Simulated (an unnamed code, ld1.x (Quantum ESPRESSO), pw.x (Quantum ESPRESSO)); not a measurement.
# hafnium (Hf): does the TM potential hold in the solid?

| Item | Value |
| --- | --- |
| Element | Hf (Z = 72) |
| Generator | ld1.x (Quantum ESPRESSO) 7.5 |
| Type | norm-conserving Troullier–Martins (Kleinman–Bylander form) |
| Functional | PBEsol |
| Relativity | scalar-relativistic |
| Frozen core | [Xe] 4f14 |
| Valence charge | 4 |
| Reference configuration | 5d3 6s1 6p0 |
| Partial waves | 6s (bound): rc 3.05 bohr; 6p (bound, empty): rc 3.15 bohr; 5d (bound): rc 3.46 bohr; 5f channel at 0.05 Ry: rc 2.70 bohr |
| Local potential | all-electron potential smoothed inside 3.00 bohr (lloc = -1) |
| Core correction | none |

Atomic tests: cutoffs needed: 15 Ry and 18 Ry (the cutoffs (Ry, on a coarse ladder) from which the occupation-weighted sum of valence levels, in a spherical-Bessel basis at the reference potential, stays within 10 and 1 mRy of its value at 400 Ry); ghost test: no extra level below or beside the all-electron valence levels (s, p, d, f tested) (spherical-Bessel basis up to 400 Ry, 20 bohr box); largest excitation error: +212 meV (all-electron minus pseudo) for 5d1 6s2 6p0, out of 7 test configurations.

Crystal test: diamond Hf in pw.x 7.5, no spin, 8³ k-points, Fermi–Dirac smearing 0.01 Ry, cutoffs 35/140 Ry. The reference is all-electron LAPW (unnamed code) with the same functional, mesh and smearing; V0 and B0 come from Birch–Murnaghan fits to the pressures at five volumes. Errors are pseudo minus all-electron; Δ is the rms difference of the E(V) curves that follow from these fits, minima aligned, over ±6 % about the mean V0. Mesh and smearing are coarse, so the numbers serve the comparison and aren't converged zero-temperature values; the lattice is a test structure that the element need not adopt.

```
V (Å³/atom)  P all-electron (GPa)  P pseudo (GPa)
     30.927                  1.57            1.53
     31.741                  0.75            0.88
     32.555                 -0.01            0.25
     33.369                 -0.72           -0.36
     34.183                 -1.39           -0.95
```

All-electron: a0 = 6.385 Å (V0 = 32.54 Å³/atom), B0 = 29.5 GPa.

Pseudopotential: mean pressure error (GPa): +0.23; a0 (Å): 6.408; a0 error (%): +0.35; B0 error (%): -16.0; Δ (meV/atom): 2.0. The largest radius (3.46 bohr) exceeds half the bond length (2.61 bohr), so the spheres overlap, which is one possible source of error among others. This is a poor potential for the solid. The logarithmic derivative shows an extra or strongly shifted pseudo pole above the reference energy (s near 1.18 Ry).

**Question.** At the middle volume, how do free energy and pressure move when the wave cutoff is lowered (ecutrho kept at four times it)?

**Answer.**

| cutoff (Ry) | shift of F (meV/atom) | shift of P (GPa) |
| --- | --- | --- |
| 16 | +47.1 | -1.32 |
| 21 | +3.7 | -0.04 |
| 28 | +0.9 | -0.00 |

The run at the middle volume (29 k-points, 14 iterations) took about 12 s on one core of a shared host (Neoverse-V2, 96 threads, 742 GiB, load 42).
